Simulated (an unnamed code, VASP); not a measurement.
# Si47C47O (O_C-V_Si (Si site 1) basal) in two plane-wave programs, part 3 of 3

Wanted: the spread between two codes on one cell, functional and k mesh. The cell is taken from a series of runs on this material, whose earlier steps may have relaxed, scaled, displaced or heated it; both programs get it as it stands.

VASP 6.6.1 and the unnamed code.

So far. Step 6 (VASP: single point, PBE, pair 2): The run ends at a pressure of -0.12 GPa, with forces up to 0.38 eV/Å.

## (9) VASP: single point, PBE, pair 3

Level of this step: PBE, spin-polarised from a ferromagnetic start; plane waves and PAW (Si, C, O) (VASP).

The same cell, functional, mesh and smearing now go to VASP, with its own data sets.

Input file INCAR:

```
SYSTEM = Si47C47O
PREC = Accurate
ENCUT = 520
EDIFF = 1E-06
NELM = 200
ISMEAR = -1
SIGMA = 0.01
LREAL = Auto
ALGO = Normal
GGA = PE
NBANDS = 264
ISPIN = 2
MAGMOM = 0 -0 -0 0 -0 0 -0 -0 -0 0 0 0 0 0 0 0 0 0 0 0 -0 0 -0 0 0 0 0 0 0 0 0 0 -0 0 0 -0 -0 -0 0 -0 0 0 0 0 0 0 0 0 0.01 0.01 0 0 0 0.02 0 0.02 0 0 0.02 0 -0 0.01 0 -0 0 0.01 0.03 0.3 0 0 0 0 0.01 -0 0 0 -0 0.3 0.03 0.01 0 0 0 0.02 0 0 0.26 0 0 0 0 0.02 0.02 -0 0
LORBIT = 11
LWAVE = .FALSE.
LCHARG = .FALSE.
ISIF = 2
NUPDOWN = 2
LASPH = .TRUE.
GGA_COMPAT = .FALSE.
NCORE = 2
```

Input file POSCAR:

```
Si47C47O
1.0
    9.2824133794      5.3592039794      0.0000000000
   -9.2824134800      5.3592038053      0.0000000000
    0.0000000000      0.0000000000     10.1291978199
Si C O
47 47 1
Direct
    0.0007795301      0.0006638464      0.5008342309
    0.1652097267      0.3309728345      0.5017194664
    0.3310629675      0.1650785508      0.5017385205
[... 1 atom line left out ...]
    0.1670965350      0.1669765616      0.2495082771
[... 3 atom lines left out ...]
    0.3326756769      0.3325470204      0.7495297728
[... 5 atom lines left out ...]
    0.3340915043      0.6659002066      0.5019895671
[... 2 atom lines left out ...]
    0.3326466231      0.4993265273      0.2499016008
[... 1 atom line left out ...]
    0.1662573845      0.4991719645      0.7495480838
[... 5 atom lines left out ...]
    0.6660506562      0.3339827109      0.5020163834
[... 1 atom line left out ...]
    0.4994429155      0.3325590448      0.2498894325
[... 2 atom lines left out ...]
    0.4992991007      0.1661252699      0.7495524735
[... 5 atom lines left out ...]
    0.6695350666      0.8388367854      0.4995044411
    0.8389730091      0.6694255077      0.4995092637
    0.4993018075      0.8327142875      0.2485919502
    0.6696179740      0.6694966912      0.2454154810
    0.8328409911      0.4991835724      0.2485966959
    0.4984923871      0.6640289701      0.7485715513
    0.6641796024      0.4983658659      0.7485859990
    0.8332156419      0.8330870098      0.7495105122
[... 4 atom lines left out ...]
    0.1666943415      0.3330705291      0.1867063593
    0.3332029405      0.1665791899      0.1867217082
[... 1 atom line left out ...]
    0.1653600282      0.3318887631      0.6878494028
    0.3320101245      0.1652226697      0.6878541697
    0.9975021189      0.3320048960      0.4380399382
    0.1656009920      0.1654840345      0.4379394437
    0.3321392712      0.9974037369      0.4380371896
[... 5 atom lines left out ...]
    0.3335334977      0.6663410595      0.1863371398
[... 2 atom lines left out ...]
    0.3331236302      0.6665358438      0.6876730993
    0.0005488825      0.8339268061      0.4375695058
    0.1675152017      0.6664051594      0.4378508832
    0.3157222691      0.4976579751      0.4326708040
[... 4 atom lines left out ...]
    0.6664480983      0.3334030545      0.1863594691
[... 2 atom lines left out ...]
    0.6666693449      0.3329884772      0.6876833598
[... 1 atom line left out ...]
    0.4977816072      0.3156313861      0.4327009545
    0.6664960956      0.1673781071      0.4378511172
    0.8340312550      0.0004250783      0.4375671953
[... 3 atom lines left out ...]
    0.5026892054      0.5025767951      0.1918240459
    0.6674210890      0.8335884313      0.1884906216
    0.8337142269      0.6673029081      0.1884963708
    0.4980481480      0.4978945594      0.7031011583
    0.6662356699      0.8301445565      0.6837638020
    0.8302842208      0.6661143049      0.6837684427
    0.5021106751      0.8309809435      0.4370676737
    0.8311075178      0.5019952628      0.4370741823
    0.4999464573      0.6678398391      0.9384550918
[... 2 atom lines left out ...]
    0.6935382087      0.6934092499      0.4266670788
```

Input file KPOINTS:

```
Automatic mesh
0
Gamma
1 1 1
0 0 0
```

The projector-augmented-wave data sets are Si, C and O (PBE family, release 64).

Run with:

```console
> mpirun -np 8 vasp_gam
```

Numbers of over 12 decimals in the logs are rounded to 6 here.

Output:

```text
[... set-up lines as in an earlier step ...]
 entering main loop
       N       E                     dE             d eps       ncg     rms          rms(c)
DAV:   1     0.228432219251E+04    0.22843E+04   -0.19838E+05  1056   0.138E+03
DAV:   2    -0.529882377083E+03   -0.28142E+04   -0.26101E+04  1368   0.279E+02
DAV:   3    -0.788950668940E+03   -0.25907E+03   -0.25548E+03  1296   0.808E+01
DAV:   4    -0.795911473856E+03   -0.69608E+01   -0.69274E+01  1288   0.148E+01
[...]
DAV:  16    -0.710255451175E+03   -0.55180E-05   -0.14121E-05  1248   0.654E-03    0.699E-03
DAV:  17    -0.710255452413E+03   -0.12374E-05   -0.24563E-06   880   0.325E-03    0.336E-03
DAV:  18    -0.710255453019E+03   -0.60644E-06   -0.19331E-06   920   0.253E-03
   1 F= -.71025545E+03 E0= -.71025545E+03  d E =-.673129E-12  mag=     2.0000
```

OUTCAR, selected parts (step 9):

```text
  FREE ENERGIE OF THE ION-ELECTRON SYSTEM (eV)
  ---------------------------------------------------
  free  energy   TOTEN  =      -710.2554530191 eV

  energy  without entropy=     -710.2554530191  energy(sigma->0) =     -710.25545302

 magnetization (x)
# of ion       s       p       d       tot
------------------------------------------
    1       -0.000   0.001   0.000   0.001
    2       -0.002  -0.005   0.000  -0.007
    3       -0.002  -0.005   0.000  -0.007
    4        0.000   0.000   0.000   0.001
    5       -0.000  -0.000   0.000  -0.000
    6        0.000   0.000   0.000   0.001
    7       -0.000  -0.000   0.000  -0.000
    8       -0.000  -0.000   0.000  -0.000
    9       -0.002  -0.004   0.000  -0.006
   10       -0.000   0.000   0.000   0.000
   11       -0.000   0.001   0.000   0.001
   12       -0.000   0.001   0.000   0.001
   13        0.000   0.002   0.000   0.002
[...]
--------------------------------------------------
tot          0.074   0.930   0.000   1.004
```

The run ends at a pressure of -0.18 GPa, with forces up to 0.65 eV/Å.

## (10) Side by side

The two programs side by side:

```
                             quantity  unnamed  VASP  difference
total moment, fixed by the input (μB)    2.00  2.00        0.00
                   moment on C78 (μB)    0.30  0.28       +0.02
                   moment on C68 (μB)    0.30  0.28       +0.02
                   moment on C87 (μB)    0.26  0.24       +0.02
```

Forces on 10 of the 95 atoms, those with the largest forces and the largest differences (eV/Å; atoms numbered as in POSCAR):

```
atom         unnamed x, y, z            VASP x, y, z
 Si2   -0.099, 0.511, -0.267   -0.099, 0.510, -0.263
 Si3    0.101, 0.519, -0.271    0.101, 0.518, -0.266
Si15   0.392, -0.408, -0.312   0.390, -0.407, -0.308
Si18    -0.075, 0.011, 0.587    -0.079, 0.011, 0.584
Si26  -0.396, -0.413, -0.317  -0.394, -0.411, -0.313
Si28     0.080, 0.009, 0.595     0.083, 0.008, 0.593
Si37  -0.001, -0.084, -0.050  -0.017, -0.082, -0.038
Si38   0.001, -0.085, -0.050   0.017, -0.083, -0.038
Si40    0.000, -0.175, 0.048   -0.001, -0.182, 0.030
 C79    0.306, -0.010, 0.100    0.307, -0.011, 0.100
```

The forces differ by 3.3 meV/Å r.m.s., which is 2.9 % of the r.m.s. force of 0.111 eV/Å (both taken over all components).

## (11) What came out

| Item | Value |
| --- | --- |
| r.m.s. force difference (single point, PBE, pair 1) | 3.2 meV/Å |
| r.m.s. force difference (single point, PBE, pair 2) | 3.1 meV/Å |
| r.m.s. force difference (single point, PBE, pair 3) | 3.3 meV/Å |

**Reading.** The r.m.s. force difference is 3.3 meV/Å (single point, PBE, pair 3), within the 12 meV/Å picked in this series as the mark of a large difference. 1 further pair of this series is not shown here. Such differences can come from data sets, numerical settings and the points named under the comparisons, not from the functional's error against experiment.

[Lines on the potential files, build, host, timing and source positions are cut from VASP's logs without a mark.]

[Logs are printed without paths, hosts, clocks, repeated set-up lines and the standing remarks that a program may print on its own settings, such as how far it seeks lower states.]

[Hosts, paths, dates, database ids (printed as entryN), source tags and the programs' standing remarks are cut or masked in the printed files.]

[VASP runs that did not converge can be left out without a line of their own.]
